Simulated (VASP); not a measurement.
From VASP inputs to the unnamed code: CsI (strained zincblende)

INCAR

```
LASPH = .TRUE.
LWAVE = .FALSE.
ISIF = 2
IBRION = -1
NSW = 0
ALGO = Normal
SIGMA = 0.01
NBANDS = 15
METAGGA = R2SCAN
LREAL = .FALSE.
PREC = Accurate
ISMEAR = 0
LCHARG = .FALSE.
EDIFF = 1E-7
NELM = 120
ENCUT = 520
```

KPOINTS

```
KPOINTS created by Atomic Simulation Environment
0
Gamma
6 6 6
0 0 0
```

KPOINTS_OPT

```
special points
6
Reciprocal
0.0000000000 0.0000000000 0.0000000000 1
-0.5000000000 -0.5000000000 0.0000000000 1
-0.3750000000 -0.3750000000 0.2500000000 1
-0.3750000000 0.0000000000 0.3750000000 1
0.0000000000 0.0000000000 0.5000000000 1
-0.5000000000 -0.2500000000 0.2500000000 1
```

POSCAR

```
Cs I
 1.0000000000000000
     0.0000000000000000    4.3574747288999998    4.3574747288999998
     4.3574747288999998    0.0000000000000000    4.3574747288999998
     4.3574747288999998    4.3574747288999998    0.0000000000000000
 Cs  I
   1   1
Cartesian
  0.0000000000000000  0.0000000000000000  0.0000000000000000
  2.1787373644499994  2.1787373644499994  2.1787373644499994
```

VASP ran with the recommended PBE PAW datasets (16 valence electrons in the cell).

Question: Translate these files to an unnamed-code input.

Answer: 

```yaml
crystal:
  lattice:
    - [0.0, 4.3574747289, 4.3574747289]
    - [4.3574747289, 0.0, 4.3574747289]
    - [4.3574747289, 4.3574747289, 0.0]
  atoms:
    - { symbol: Cs, position: [0.0, 0.0, 0.0] }
    - { symbol: I, position: [0.25, 0.25, 0.25] }
kpoints:
  mp_grid: { grid: [6, 6, 6] }
  band_path:
    path:
      - [0.0, 0.0, 0.0]
      - [-0.5, -0.5, 0.0]
      - [-0.375, -0.375, 0.25]
      - [-0.375, 0.0, 0.375]
      - [0.0, 0.0, 0.5]
      - [-0.5, -0.25, 0.25]
    npoints: 1
hamiltonian:
  xc: r2scan
scf:
  occupations: { method: fixed }
  n_extra_bands: 4
output:
  forces: true
  stress: true
  eigenvalues: true
```

Other inputs would serve too.

```csv
,VASP,unnamed code
gap between bands v and c,4.28 eV,4.29 eV
least direct gap,4.42 eV,4.42 eV
pressure,0.0 GPa,0.0 GPa
```

Datasets and cutoffs are each program's own. VASP's cell holds 16 valence electrons and the unnamed code's 26. The unnamed code's stress includes a Pulay correction; VASP's doesn't.

Run time: the r2SCAN single point behind this (2 atoms in its input) needed 97 s on one MPI rank of Intel Xeon 6975P-C. Command: `mpirun -np 1 vasp_std`. The host was shared, so the time is rough.
